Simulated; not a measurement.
# Te3Se: from a trial structure to a relaxed crystal

Computed with DFT r2SCAN, scalar-relativistic, plane waves, PAW. Cutoff 500 eV, Γ-centred k mesh, Gaussian smearing, no spin polarisation in the final step.

A relaxed cell is given with its space group left out.

```yaml
crystal:
  lattice:
    - [4.71700, 0.00000, 0.00000]
    - [0.00000, 4.71700, 0.00000]
    - [0.00000, 0.00000, 4.71700]
  atoms:
    - { symbol: Te, position: [0.00000, 0.50000, 0.50000] }
    - { symbol: Te, position: [0.50000, 0.00000, 0.50000] }
    - { symbol: Te, position: [0.50000, 0.50000, 0.00000] }
    - { symbol: Se, position: [0.00000, 0.00000, 0.00000] }
```

The zero of energy is the elements' standard structures at the same level; no fitted shifts are applied.

**Question.** What space group does it have?

**Answer.** Pm-3m (No. 221). Conventional cell: a = 4.717 Å. Te is coordinated by 4 Se at 3.34 Å and 8 Te at 3.34 Å; Se has 12 Te at 3.34 Å.

**Question.** What is its formation energy per atom?

**Answer.** 0.60 eV/atom.

**Question.** Is it a metal?

**Answer.** Yes, bands cross the Fermi level on the 10×10×10 mesh.

The final run used a 10×10×10 mesh on its 4-atom cell and 0.10 eV smearing. The k mesh leaves about 4 meV/atom of noise in metals. Spin–orbit coupling is left out. The cell came from a trial start, so Te3Se may not exist in this structure.

Cost: 3 runs of about 3.8 core-minutes in all, on Arm Neoverse V1 (shared hosts).